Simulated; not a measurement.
YAl3N4, ordered on the wurtzite lattice (Cm) with 8 atoms a cell at its r2SCAN geometry, run in a PAW code at 2 levels of theory. All values are calculated for a non-magnetic cell, which may be hypothetical.

The r2SCAN input:
```yaml
crystal:
  lattice:
    - [5.921635022, -1.6351330519, -0.072147648]
    - [5.921635022, 1.6351330519, -0.072147648]
    - [-2.6593553195, 0.0, 5.0798069835]
  atoms:
    - { symbol: Al, position: [-0.0081049702, -0.0081049702, 0.3156152387] }
    - { symbol: Al, position: [0.2539559611, 0.2539559611, 0.9160502303] }
    - { symbol: "N", position: [0.8089913154, 0.8089913154, 0.1113692581] }
    - { symbol: "N", position: [0.059624108, 0.059624108, 0.7201768763] }
    - { symbol: Al, position: [0.5067505476, 0.5067505476, 0.8444720546] }
    - { symbol: "Y", position: [0.7559129581, 0.7559129581, 0.4305033837] }
    - { symbol: "N", position: [0.3291697077, 0.3291697077, 0.6973372826] }
    - { symbol: "N", position: [0.5437003723, 0.5437003723, 0.2144756758] }
kpoints:
  mp_grid: { grid: [8, 8, 6] }
  band_path:
    path:
      - [0.0, 0.0, 0.0]
      - [-0.2745987739, 0.2745987739, 0.0]
      - [0.2745987739, 0.7254012261, 0.0]
      - [0.5, 0.5, 0.0]
      - [0.5, 0.5, -0.5]
      - [0.2504849588, 0.7495150412, -0.5]
      - [-0.2504849588, 0.2504849588, -0.5]
      - [0.0, 0.0, -0.5]
      - [0.0, 0.5, -0.5]
    npoints: 1
hamiltonian:
  xc: r2scan
scf:
  occupations: { method: fixed }
  n_extra_bands: 6
output:
  forces: true
  stress: true
  eigenvalues: true
```

Main results, then, where recorded, the levels near the gap in eV from the Fermi energy (columns number the bands from 0), one row a point of the path (Γ, C, C₂, Y₂, M₂, D, D₂, A, L₂):
```
Crystal: 8 atoms, lattice volume = 97.745 Å³
Symmetry: 2 space group operations
Space group: Cm (ITA 8)
```
```
Basis set: ecut = 500 eV, 2465 PW (Γ)
k-points: 114 of 384 (time reversal used)
SCF 1 converged in 8 iterations: F = -7031.726690 eV  dr2 = 2.16e-8
Free energy (F): -7031.726690 eV
Fermi energy:    7.872771 eV
--- Forces (eV/Å), atoms counted from 1 ---
  atom   1  Al    -0.00071      0.00000      0.00003
  atom   2  Al    -0.00112      0.00000    -0.00169
  atom   3  N       0.00135      0.00000      0.00079
  atom   4  N       0.00142      0.00000    -0.00064
  atom   5  Al      0.00145      0.00000    -0.00130
  atom   6  Y       0.00148      0.00000      0.00129
  atom   7  N     -0.00237      0.00000      0.00014
  atom   8  N     -0.00138      0.00000      0.00150
--- Stress (GPa, compression-positive) ---
        0.005858       0.000000      -0.003318
        0.000000      -0.002822       0.000000
       -0.003251       0.000000       0.005947
  P = ⅓ Tr σ = 0.0030 GPa (0.030 kbar)
```
```tsv
band_17	band_18	band_19	band_20	band_21	band_22
-0.884	-0.850	-0.600	2.986	4.484	4.657
-1.173	-0.500	-0.323	4.494	4.915	5.327
-1.173	-0.500	-0.323	4.494	4.915	5.327
-0.883	-0.731	-0.702	4.092	4.447	5.195
-0.990	-0.645	-0.514	4.210	5.371	5.606
-1.403	-0.340	-0.005	3.998	4.529	4.887
-1.403	-0.340	-0.005	3.998	4.529	4.887
-1.252	-0.458	-0.282	4.423	5.286	5.529
-1.417	-0.348	0.000	4.141	4.731	4.876
```

With r2SCAN the valence top lies at L₂ and the conduction bottom at Γ, 2.99 eV higher; the smallest vertical gap, at Γ, is 3.59 eV.

HSE06. Against the first input these blocks differ (the band path and keys that only write files left aside):
```yaml
kpoints:
  mp_grid: { grid: [6, 6, 4] }
hamiltonian:
  xc: hse06
```

```
Basis set: ecut = 420 eV, 1913 PW (Γ)
k-points: 47 of 144 (time reversal used)
SCF 1 stopped early in 3 iterations: F = -7006.846597 eV  dr2 = 2.69e-4
Exchange kernel: α = 0.2500, screened, ω = 0.2079 Å⁻¹, Wigner–Seitz truncation, v(0) = 1046.1781 eV·Å³, q-mesh 6×6×4
SCF 2 stopped early in 8 iterations: F = -7010.512083 eV  dr2 = 8.63e-7
hybrid outer 1: dexx = +1.812e-2 eV, tail = 2.02e-5 eV
SCF 3 converged in 5 iterations: F = -7010.512034 eV  dr2 = 7.13e-10
hybrid outer 2: dexx = +2.632e-7 eV, tail = 7.67e-9 eV, Δε = 2.24e-3 eV, ΔF = 3.01e-3 eV/Å
Free energy (F): -7010.512034 eV
Fermi energy:    7.205123 eV
--- Forces (eV/Å), atoms counted from 1 ---
  atom   1  Al    -0.01793      0.00000    -0.02771
  atom   2  Al      0.05501      0.00000    -0.00894
  atom   3  N     -0.10376      0.00000      0.08783
  atom   4  N       0.00384      0.00000      0.00032
  atom   5  Al    -0.01392      0.00000      0.00179
  atom   6  Y       0.01835      0.00000      0.05596
  atom   7  N     -0.03663      0.00000    -0.16513
  atom   8  N       0.09504      0.00000      0.05590
--- Stress (GPa, compression-positive) ---
       -0.965974       0.000000      -0.136338
        0.000000      -0.591985       0.000000
       -0.136376       0.000000      -0.917166
  P = ⅓ Tr σ = -0.8250 GPa (-8.250 kbar)
```
```tsv
band_17	band_18	band_19	band_20	band_21	band_22
-0.825	-0.815	-0.568	3.708	5.254	5.375
-1.233	-0.519	-0.318	5.277	5.718	6.223
-1.233	-0.519	-0.318	5.277	5.718	6.223
-0.873	-0.716	-0.708	4.866	5.230	5.983
-1.017	-0.621	-0.505	5.006	6.159	6.470
-1.402	-0.345	-0.005	4.762	5.250	5.645
-1.402	-0.345	-0.005	4.762	5.250	5.645
-1.304	-0.422	-0.253	5.220	6.083	6.392
-1.402	-0.353	0.000	4.918	5.473	5.620
```

With HSE06 the valence top lies at L₂ and the conduction bottom at Γ, 3.71 eV higher; the smallest vertical gap, at Γ, is 4.28 eV. The mean pressure at these positions is -0.8 GPa, compression counted positive. (The program warns that its thresholds are loose for a hybrid's stress.)

Small level splittings and stresses of the hybrids carry the error of their coarser meshes.

Totals of different functionals can't be compared.

Time and hardware: 5 timed runs behind this (inputs of 8 atoms) took 4.6 s to 1.8 min of wall time each (median 23 s), on 4 threads of Intel Xeon 6975P-C (Granite Rapids). For example: r2SCAN single point, 8.2 s; r2SCAN relaxation, 23 s; HSE06 single point, 1.8 min. Launch command: `dft run input.yaml --threads 4 --pin off --max-ram 6451MiB --backend cpu --events-out ev --progress --plain --runs-dir out`. The times give a sense of scale, and aren't a controlled comparison. The hosts were shared with other jobs. The program was a development build.
